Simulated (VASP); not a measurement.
# PbSe in VASP: relaxing the cell with several functionals

Where does PbSe built on the rocksalt prototype come to rest with r2SCAN, PBEsol and LDA? The results are then set beside those of the unnamed code from the same starts.

The runs shown are made with VASP 6.6.1. PAW datasets, plane waves, zero pressure. The values are computed, spin-unpolarised, and not measurements.

**Experimental background.**

From a printed reference work, data compilation, for a bulk crystal of PbSe at 300 K: lattice constant a 6.1243 Å.

The results are compared with them further down.

## Step 1: The system as given

The cell comes from an earlier relaxation with PBE in another program.

The symmetry is Fm-3m (No. 225, cubic); conventional cell a = 6.217 Å, 30.04 Å³ an atom. Around Pb lie 6 Se at 3.11 Å; around Se lie 6 Pb at 3.11 Å.

As a file:

```cif
data_structure
_symmetry_space_group_name_H-M 'P 1'
_symmetry_Int_Tables_number 1
_cell_length_a 4.3963
_cell_length_b 4.3963
_cell_length_c 4.3963
_cell_angle_alpha 60.000
_cell_angle_beta 60.000
_cell_angle_gamma 60.000
_cell_volume 60.08
loop_
_atom_site_label
_atom_site_type_symbol
_atom_site_fract_x
_atom_site_fract_y
_atom_site_fract_z
_atom_site_occupancy
Pb1 Pb 0.00000 0.00000 0.00000 1
Se1 Se 0.50000 0.50000 0.50000 1
```

## Step 2: Relaxing with r2SCAN

INCAR reads:

```
ENCUT = 600.000000
SIGMA = 0.020000
EDIFF = 1.00e-07
EDIFFG = -5.00e-03
ALGO = Normal
METAGGA = R2SCAN
PREC = Accurate
IBRION = 2
ISIF = 3
ISMEAR = -1
NBANDS = 17
NELM = 120
NSW = 40
LASPH = .TRUE.
LCHARG = .FALSE.
LWAVE = .FALSE.
LREAL = .FALSE.
```

KPOINTS reads:

```
KPOINTS created by Atomic Simulation Environment
0
Gamma
6 6 6
0 0 0
```

POSCAR reads:

```
Pb Se
 1.0000000000000000
    -0.0000000000000000    3.1086758719996124    3.1086758719996115
     3.1086758719996124   -0.0000000000000000    3.1086758719996115
     3.1086758719996124    3.1086758719996124    0.0000000000000000
 Pb  Se
   1   1
Cartesian
  0.0000000000000000 -0.0000000000000000 -0.0000000000000000
  3.1086758719996124  3.1086758719996124  3.1086758719996115
```

The run uses the recommended PBE PAW datasets (20 valence electrons a neutral cell).

OSZICAR:

```text
N       E                     dE             d eps       ncg     rms          rms(c)
DAV:   1     0.969330680796E+02    0.96933E+02   -0.10832E+04   552   0.136E+03
DAV:   2    -0.633022481111E+02   -0.16024E+03   -0.15520E+03   554   0.328E+02
DAV:   3    -0.763873065192E+02   -0.13085E+02   -0.12985E+02   712   0.959E+01
DAV:   4    -0.767010334567E+02   -0.31373E+00   -0.31350E+00   638   0.166E+01
DAV:   5    -0.767127587710E+02   -0.11725E-01   -0.11725E-01   818   0.316E+00    0.291E+00
DAV:   6    -0.719358480499E+02    0.47769E+01   -0.19637E+00   656   0.234E+01    0.213E+00
DAV:   7    -0.719223905844E+02    0.13457E-01   -0.24208E-01   645   0.399E+00    0.110E+00
DAV:   8    -0.719342979044E+02   -0.11907E-01   -0.15435E-02   721   0.148E+00    0.529E-01
DAV:   9    -0.719388272252E+02   -0.45293E-02   -0.86606E-03   574   0.107E+00    0.187E-01
DAV:  10    -0.719386593026E+02    0.16792E-03   -0.32770E-04   756   0.257E-01    0.906E-02
DAV:  11    -0.719387421593E+02   -0.82857E-04   -0.62634E-04   705   0.320E-01    0.526E-02
DAV:  12    -0.719387008881E+02    0.41271E-04   -0.11554E-04   711   0.152E-01    0.824E-03
DAV:  13    -0.719387009367E+02   -0.48645E-07   -0.89084E-06   764   0.352E-02    0.230E-03
DAV:  14    -0.719387009461E+02   -0.93228E-08   -0.11708E-07   531   0.295E-03
   1 F= -.71938701E+02 E0= -.71938701E+02  d E =-.719387E+02
       N       E                     dE             d eps       ncg     rms          rms(c)
DAV:   1    -0.720551147187E+02   -0.11641E+00   -0.35568E+00   687   0.290E+01    0.187E+00
DAV:   2    -0.719562960572E+02    0.98819E-01   -0.19891E-01   701   0.738E+00    0.694E-01
DAV:   3    -0.719411880248E+02    0.15108E-01   -0.65431E-02   684   0.404E+00    0.149E-01
DAV:   4    -0.719415061706E+02   -0.31815E-03   -0.13830E-03   583   0.315E-01    0.106E-01
DAV:   5    -0.719416833893E+02   -0.17722E-03   -0.48782E-04   594   0.200E-01    0.208E-02
DAV:   6    -0.719416690756E+02    0.14314E-04   -0.67550E-05   649   0.786E-02    0.638E-03
DAV:   7    -0.719416652441E+02    0.38315E-05   -0.80720E-06   650   0.366E-02    0.314E-03
DAV:   8    -0.719416640871E+02    0.11570E-05   -0.23662E-06   785   0.156E-02    0.169E-03
DAV:   9    -0.719416637610E+02    0.32615E-06   -0.52126E-07   696   0.878E-03    0.528E-04
DAV:  10    -0.719416638256E+02   -0.64690E-07   -0.63375E-08   299   0.157E-03
   2 F= -.71941664E+02 E0= -.71941664E+02  d E =-.296288E-02
       N       E                     dE             d eps       ncg     rms          rms(c)
DAV:   1    -0.719497513947E+02   -0.80876E-02   -0.24857E-01   688   0.796E+00    0.483E-01
DAV:   2    -0.719431345337E+02    0.66169E-02   -0.13539E-02   700   0.187E+00    0.182E-01
DAV:   3    -0.719420763805E+02    0.10582E-02   -0.45810E-03   683   0.106E+00    0.376E-02
DAV:   4    -0.719420916748E+02   -0.15294E-04   -0.96405E-05   580   0.841E-02    0.272E-02
DAV:   5    -0.719420942812E+02   -0.26064E-05   -0.33415E-05   583   0.523E-02    0.575E-03
DAV:   6    -0.719420938274E+02    0.45373E-06   -0.47843E-06   659   0.213E-02    0.183E-03
DAV:   7    -0.719420944236E+02   -0.59616E-06   -0.70861E-07   609   0.113E-02    0.805E-04
DAV:   8    -0.719420946658E+02   -0.24225E-06   -0.15334E-07   333   0.514E-03    0.341E-04
DAV:   9    -0.719420947653E+02   -0.99503E-07   -0.38901E-08   282   0.296E-03
   3 F= -.71942095E+02 E0= -.71942095E+02  d E =-.339382E-02
```

Parts of OUTCAR:

```text
k-points           NKPTS =     16   k-points in BZ     NKDIM =     16   number of bands    NBANDS=     17

   NELECT =      20.0000    total number of electrons

   dimension x,y,z NGX =    36 NGY =   36 NGZ =   36
   dimension x,y,z NGXF=    72 NGYF=   72 NGZF=   72

  energy-cutoff  :      600.00
  volume of cell :       58.95
      direct lattice vectors                 reciprocal lattice vectors
     0.000000000  3.089031324  3.089031324    -0.161863040  0.161863040  0.161863040
     3.089031324  0.000000000  3.089031324     0.161863040 -0.161863040  0.161863040
     3.089031324  3.089031324  0.000000000     0.161863040  0.161863040 -0.161863040

 k-points in reciprocal lattice and weights: KPOINTS created by Atomic Simulation Env
   0.00000000  0.00000000  0.00000000       0.005
   0.16666667  0.00000000  0.00000000       0.037
   0.33333333  0.00000000  0.00000000       0.037
   0.50000000  0.00000000  0.00000000       0.019
   0.16666667  0.16666667  0.00000000       0.028
   0.33333333  0.16666667  0.00000000       0.111
   0.50000000  0.16666667  0.00000000       0.111
  -0.33333333  0.16666667  0.00000000       0.111
[... 8 more k-points ...]

 E-fermi :   4.8865

 k-point     1 :       0.0000    0.0000    0.0000
  band No.  band energies     occupation
      1     -12.8491      2.00000
      2     -12.8491      2.00000
      3     -12.8491      2.00000
      4     -12.8444      2.00000
      5     -12.8444      2.00000
      6      -9.3363      2.00000
      7      -1.8282      2.00000
      8       2.6761      2.00000
      9       2.6761      2.00000
     10       2.6761      2.00000
     11       9.5496      0.00000
     12       9.5496      0.00000
     13       9.5496      0.00000
     14      11.5919      0.00000
     15      11.5919      0.00000
     16      11.5919      0.00000
     17      13.2804      0.00000

 k-point     2 :       0.1667    0.0000    0.0000
  band No.  band energies     occupation
      1     -12.8513      2.00000
      2     -12.8513      2.00000
      3     -12.8481      2.00000
      4     -12.8407      2.00000
      5     -12.8407      2.00000
      6      -9.1324      2.00000
      7      -2.4951      2.00000
      8       2.7495      2.00000
      9       2.7495      2.00000
     10       3.1492      2.00000
     11       7.9967      0.00000
     12       8.5097      0.00000
     13       8.5097      0.00000
     14      11.3660      0.00000
     15      12.1744      0.00000
     16      12.1744      0.00000
     17      14.9344      0.00000

 k-point     3 :       0.3333    0.0000    0.0000
  band No.  band energies     occupation
      1     -12.8627      2.00000
      2     -12.8627      2.00000
      3     -12.8466      2.00000
      4     -12.8262      2.00000
      5     -12.8262      2.00000
      6      -8.6313      2.00000
      7      -3.7076      2.00000
      8       2.9429      2.00000
      9       2.9429      2.00000
     10       3.9485      2.00000
     11       6.1922      0.00000
     12       7.1296      0.00000
     13       7.1296      0.00000
     14      12.1322      0.00000
     15      13.6550      0.00000
     16      13.6550      0.00000
     17      16.8304      0.00000

 k-point     4 :       0.5000    0.0000    0.0000
  band No.  band energies     occupation
      1     -12.8685      2.00000
      2     -12.8685      2.00000
      3     -12.8460      2.00000
      4     -12.8188      2.00000
      5     -12.8188      2.00000
      6      -8.3009      2.00000
      7      -4.3330      2.00000
      8       3.0751      2.00000
      9       3.0751      2.00000
     10       4.5505      2.00000
     11       5.2229      0.00000
     12       6.5507      0.00000
     13       6.5507      0.00000
     14      13.6201      0.00000
     15      15.1784      0.00000
     16      15.2757      0.00000
     17      15.2757      0.00000

[... the tables of k-points 5 to 16 left out ...]

  Total        0.0006175      0.0006175      0.0006175      0.0000000      0.0000000     -0.0000000
  in kB        0.0167836      0.0167836      0.0167836      0.0000000      0.0000000     -0.0000000
  external PRESSURE =       0.0167836 kB  Pullay stress =       0.0000000 kB

 POSITION                                       TOTAL-FORCE (eV/Angst)
 -----------------------------------------------------------------------------------
      0.00000      0.00000      0.00000         0.000000     -0.000000      0.000000
      3.08903      3.08903      3.08903        -0.000000      0.000000     -0.000000
 -----------------------------------------------------------------------------------
    total drift:                                0.000000      0.000000      0.000000

  FREE ENERGIE OF THE ION-ELECTRON SYSTEM (eV)
  ---------------------------------------------------
  free  energy   TOTEN  =       -71.9420947653 eV

  energy  without entropy=      -71.9420947640  energy(sigma->0) =      -71.94209476
```

CONTCAR

```
Pb Se
   1.00000000000000
     0.0000000000000000    3.0890313240785456    3.0890313240785447
     3.0890313240785456    0.0000000000000000    3.0890313240785447
     3.0890313240785456    3.0890313240785456    0.0000000000000000
  Pb              Se
     1     1
Direct
     0.0000000000000000    0.0000000000000000    0.0000000000000000
     0.5000000000000000    0.5000000000000000    0.5000000000000000

  0.00000000E+00  0.00000000E+00  0.00000000E+00
  0.00000000E+00  0.00000000E+00  0.00000000E+00
```

|  | before | after | change |
| --- | --- | --- | --- |
| a (Å) | 6.217 | 6.178 | -0.63 % |
| volume (Å³/atom) | 30.042 | 29.476 | -1.88 % |
| shortest distance (Å) | 3.109 | 3.089 | -0.63 % |
| space group | Fm-3m | Fm-3m | same |

## Step 3: Relaxing with PBEsol

Edit INCAR of step 2 so:

```diff
@@ -4,4 +4,3 @@
 EDIFFG = -5.00e-03
-ALGO = Normal
-METAGGA = R2SCAN
+GGA = PS
 PREC = Accurate
```

KPOINTS is that of step 2.

POSCAR is that of step 2.

OSZICAR:

```text
N       E                     dE             d eps       ncg     rms          rms(c)
DAV:   1     0.159050840733E+03    0.15905E+03   -0.10595E+04   552   0.133E+03
DAV:   2     0.410950370163E+01   -0.15494E+03   -0.15015E+03   546   0.320E+02
DAV:   3    -0.886444380892E+01   -0.12974E+02   -0.12877E+02   721   0.944E+01
DAV:   4    -0.917674023344E+01   -0.31230E+00   -0.31206E+00   646   0.163E+01
DAV:   5    -0.918751566561E+01   -0.10775E-01   -0.10775E-01   826   0.300E+00    0.258E+00
DAV:   6    -0.889906482944E+01    0.28845E+00   -0.74115E-01   789   0.590E+00    0.141E+00
DAV:   7    -0.889250825972E+01    0.65566E-02   -0.10369E-01   663   0.155E+00    0.780E-01
DAV:   8    -0.889321193359E+01   -0.70367E-03   -0.11083E-02   663   0.109E+00    0.156E-01
DAV:   9    -0.889279263004E+01    0.41930E-03   -0.25811E-03   793   0.430E-01    0.517E-02
DAV:  10    -0.889282588414E+01   -0.33254E-04   -0.16265E-04   624   0.707E-02    0.178E-02
DAV:  11    -0.889282606185E+01   -0.17771E-06   -0.22991E-05   767   0.461E-02    0.405E-03
DAV:  12    -0.889282600297E+01    0.58886E-07   -0.13483E-06   706   0.130E-02    0.713E-04
DAV:  13    -0.889282600163E+01    0.13395E-08   -0.54668E-08   446   0.291E-03
   1 F= -.88928260E+01 E0= -.88928249E+01  d E =-.889283E+01
       N       E                     dE             d eps       ncg     rms          rms(c)
DAV:   1    -0.994403121929E+01   -0.10512E+01   -0.28025E+01   684   0.766E+01    0.554E+00
DAV:   2    -0.904799351513E+01    0.89604E+00   -0.17042E+00   702   0.234E+01    0.193E+00
DAV:   3    -0.891670801658E+01    0.13129E+00   -0.55872E-01   686   0.114E+01    0.412E-01
DAV:   4    -0.891847566156E+01   -0.17676E-02   -0.14291E-02   555   0.102E+00    0.140E-01
DAV:   5    -0.891870317253E+01   -0.22751E-03   -0.10018E-03   716   0.358E-01    0.534E-02
DAV:   6    -0.891870876021E+01   -0.55877E-05   -0.13832E-04   694   0.787E-02    0.105E-02
DAV:   7    -0.891870404577E+01    0.47144E-05   -0.60608E-06   668   0.216E-02    0.475E-03
DAV:   8    -0.891870277019E+01    0.12756E-05   -0.35518E-06   597   0.168E-02    0.133E-03
DAV:   9    -0.891870288265E+01   -0.11246E-06   -0.17832E-07   597   0.424E-03    0.400E-04
DAV:  10    -0.891870288204E+01    0.60641E-09   -0.16270E-08   314   0.151E-03
   2 F= -.89187029E+01 E0= -.89185410E+01  d E =-.258769E-01
       N       E                     dE             d eps       ncg     rms          rms(c)
DAV:   1    -0.897405306585E+01   -0.55350E-01   -0.15861E+00   684   0.203E+01    0.123E+00
DAV:   2    -0.892905831348E+01    0.44995E-01   -0.87417E-02   702   0.480E+00    0.453E-01
DAV:   3    -0.892145040568E+01    0.76079E-02   -0.32250E-02   685   0.272E+00    0.832E-02
DAV:   4    -0.892150621149E+01   -0.55806E-04   -0.79332E-04   571   0.286E-01    0.300E-02
DAV:   5    -0.892150166129E+01    0.45502E-05   -0.13420E-04   721   0.162E-01    0.132E-02
DAV:   6    -0.892149939972E+01    0.22616E-05   -0.14236E-05   703   0.622E-02    0.190E-03
DAV:   7    -0.892149964645E+01   -0.24673E-06   -0.68317E-07   648   0.123E-02    0.993E-04
DAV:   8    -0.892149995301E+01   -0.30655E-06   -0.12601E-07   504   0.478E-03    0.277E-04
DAV:   9    -0.892149998394E+01   -0.30930E-07   -0.11594E-08   314   0.107E-03
   3 F= -.89215000E+01 E0= -.89214472E+01  d E =-.286740E-01
```

Parts of OUTCAR:

```text
k-points           NKPTS =     16   k-points in BZ     NKDIM =     16   number of bands    NBANDS=     17

   NELECT =      20.0000    total number of electrons

   dimension x,y,z NGX =    36 NGY =   36 NGZ =   36
   dimension x,y,z NGXF=    72 NGYF=   72 NGZF=   72

  energy-cutoff  :      600.00
  volume of cell :       56.80
      direct lattice vectors                 reciprocal lattice vectors
     0.000000000  3.050922779  3.050922779    -0.163884843  0.163884843  0.163884843
     3.050922779  0.000000000  3.050922779     0.163884843 -0.163884843  0.163884843
     3.050922779  3.050922779 -0.000000000     0.163884843  0.163884843 -0.163884843

 k-points in reciprocal lattice and weights: KPOINTS created by Atomic Simulation Env
   0.00000000  0.00000000  0.00000000       0.005
   0.16666667  0.00000000  0.00000000       0.037
   0.33333333  0.00000000  0.00000000       0.037
   0.50000000  0.00000000  0.00000000       0.019
   0.16666667  0.16666667  0.00000000       0.028
   0.33333333  0.16666667  0.00000000       0.111
   0.50000000  0.16666667  0.00000000       0.111
  -0.33333333  0.16666667  0.00000000       0.111
[... 8 more k-points ...]

 E-fermi :   5.1204

 k-point     1 :       0.0000    0.0000    0.0000
  band No.  band energies     occupation
      1     -11.7327      2.00000
      2     -11.7327      2.00000
      3     -11.7327      2.00000
      4     -11.7317      2.00000
      5     -11.7317      2.00000
      6      -8.6625      2.00000
      7      -1.2885      2.00000
      8       3.1121      2.00000
      9       3.1121      2.00000
     10       3.1121      2.00000
     11       9.7269      0.00000
     12       9.7269      0.00000
     13       9.7269      0.00000
     14      11.4560      0.00000
     15      11.4560      0.00000
     16      11.4560      0.00000
     17      13.0004      0.00000

 k-point     2 :       0.1667    0.0000    0.0000
  band No.  band energies     occupation
      1     -11.7384      2.00000
      2     -11.7384      2.00000
      3     -11.7318      2.00000
      4     -11.7238      2.00000
      5     -11.7238      2.00000
      6      -8.4502      2.00000
      7      -1.9660      2.00000
      8       3.1861      2.00000
      9       3.1861      2.00000
     10       3.5726      2.00000
     11       8.1029      0.00000
     12       8.6537      0.00000
     13       8.6537      0.00000
     14      11.2221      0.00000
     15      12.0430      0.00000
     16      12.0430      0.00000
     17      14.8077      0.00000

 k-point     3 :       0.3333    0.0000    0.0000
  band No.  band energies     occupation
      1     -11.7515      2.00000
      2     -11.7515      2.00000
      3     -11.7304      2.00000
      4     -11.7062      2.00000
      5     -11.7062      2.00000
      6      -7.9213      2.00000
      7      -3.2072      2.00000
      8       3.3876      2.00000
      9       3.3876      2.00000
     10       4.3277      2.00000
     11       6.2992      0.00000
     12       7.2524      0.00000
     13       7.2524      0.00000
     14      11.9904      0.00000
     15      13.5117      0.00000
     16      13.5117      0.00000
     17      16.7879      0.00000

 k-point     4 :       0.5000    0.0000    0.0000
  band No.  band energies     occupation
      1     -11.7580      2.00000
      2     -11.7580      2.00000
      3     -11.7299      2.00000
      4     -11.6974      2.00000
      5     -11.6974      2.00000
      6      -7.5631      2.00000
      7      -3.8606      2.00000
      8       3.5313      2.00000
      9       3.5313      2.00000
     10       5.0344      1.97314
     11       5.2063      0.02686
     12       6.6592      0.00000
     13       6.6592      0.00000
     14      13.4507      0.00000
     15      15.1442      0.00000
     16      15.1474      0.00000
     17      15.1474      0.00000

[... the tables of k-points 5 to 16 left out ...]

  Total        0.0032451      0.0032451      0.0032451     -0.0000000     -0.0000000     -0.0000000
  in kB        0.0915395      0.0915395      0.0915395     -0.0000000     -0.0000000     -0.0000000
  external PRESSURE =       0.0915395 kB  Pullay stress =       0.0000000 kB

 POSITION                                       TOTAL-FORCE (eV/Angst)
 -----------------------------------------------------------------------------------
      0.00000      0.00000     -0.00000        -0.000000     -0.000000      0.000000
      3.05092      3.05092      3.05092         0.000000      0.000000     -0.000000
 -----------------------------------------------------------------------------------
    total drift:                               -0.000000      0.000000      0.000000

  FREE ENERGIE OF THE ION-ELECTRON SYSTEM (eV)
  ---------------------------------------------------
  free  energy   TOTEN  =        -8.9214999839 eV

  energy  without entropy=       -8.9213944629  energy(sigma->0) =       -8.92144722
```

CONTCAR

```
Pb Se
   1.00000000000000
     0.0000000000000000    3.0509227790801483    3.0509227790801474
     3.0509227790801483    0.0000000000000000    3.0509227790801474
     3.0509227790801483    3.0509227790801483   -0.0000000000000000
  Pb              Se
     1     1
Direct
     0.0000000000000000    0.0000000000000000    0.0000000000000000
     0.5000000000000000    0.5000000000000000    0.5000000000000000

  0.00000000E+00  0.00000000E+00  0.00000000E+00
  0.00000000E+00  0.00000000E+00  0.00000000E+00
```

```
                       before   after   change
                a (Å)   6.217   6.102  -1.86 %
     volume (Å³/atom)  30.042  28.398  -5.47 %
shortest distance (Å)   3.109   3.051  -1.86 %
          space group   Fm-3m   Fm-3m     same
```

[end of part 1 of 2]
